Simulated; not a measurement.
## Energy ranking of La3N structures

Computed with DFT PBE, scalar-relativistic, plane waves, PAW. All cells share a 420 eV cutoff and Γ-centred k meshes spaced at most about 0.3 Å⁻¹ (about 0.25 or finer for metals, 2π included). No spin polarisation.

Energies over the elements count from the elements' standard structures at the same level (N₂ as a molecule), with no fitted energy shifts.

Temperature and zero-point effects are left out. The comparison covers the computed candidates alone. For metals, differences of a few meV/atom aren't resolved.

Invented guesses were relaxed alike, and ends that match in structure were merged. ΔE counts from the first row. Coordination counts La atoms around N (those within 1.25 times the shortest such distance or 1.15 times the sum of covalent radii; a plus sign parts nearer from farther groups). The ends were matched against large subsets of the Crystallography Open Database and the Materials Project, so a missing match doesn't prove that a structure is unreported.

```csv
#,reached from,type and space group,atoms,Å³/atom,coordination,ΔE (meV/atom),gap on mesh (eV),in databases
1,random cell,P4mm (No. 99),4,37.0,N 1+4,0,0.00,no match
2,Sr3Mg type (P6_3/mmc),P6_3/mmc (No. 194),8,34.6,N 6,4,0.00,no match
3,random cell,"Li3N, P6/mmm (No. 191)",4,27.5,N 2+6,98,0.00,no match
4,NbZn3 type (Pm-3m),"Cu3Au (L1_2), Pm-3m (No. 221)",4,23.5,N 12,719,0.00,no match
5,random cell,Im-3m (No. 229),4,24.9,N 6,890,0.00,no match
6,SbPd3 type (Fm-3m),"BiF3 (D0_3), Fm-3m (No. 225)",4,23.2,N 8+6,979,0.00,no match
```

The first two are tied within the noise. The first: Space group P4mm (No. 99), tetragonal, a = 4.690 Å, c = 6.722 Å. Around La on a site of symmetry 2mm lie 2 N at 2.48 Å, 4 La at 3.32 Å, 2 La at 3.85 Å and 2 La at 4.35 Å; La on a site of symmetry 4mm is surrounded by 1 N at 2.25 Å, 4 La at 3.85 Å and 4 La at 4.35 Å; N has 1 La at 2.25 Å and 4 La at 2.48 Å. Its energy over the elements is −0.23 eV/atom. Whether it is stable depends on the other phases of the system, which aren't compared here. An observed structure of this formula, if there is one, may be missing.

```
CELL_PARAMETERS angstrom
4.68973 0.00000 0.00000
0.00000 4.68973 0.00000
0.00000 0.00000 6.72190
ATOMIC_POSITIONS crystal
La 0.50000 0.00000 0.10095
La 0.00000 0.50000 0.10095
La 0.50000 0.50000 0.64645
N 0.50000 0.50000 0.98101
```

The second: Space group P6_3/mmc (No. 194), hexagonal, a = 9.805 Å, c = 3.322 Å. La has 2 N at 2.51 Å, 4 La at 3.27–3.32 Å and 4 La at 4.12 Å; N has 6 La at 2.51 Å. Counting La atoms around N, the first has N 1+4 and the second has N 6. Cells relaxed within their symmetry can be saddle points.
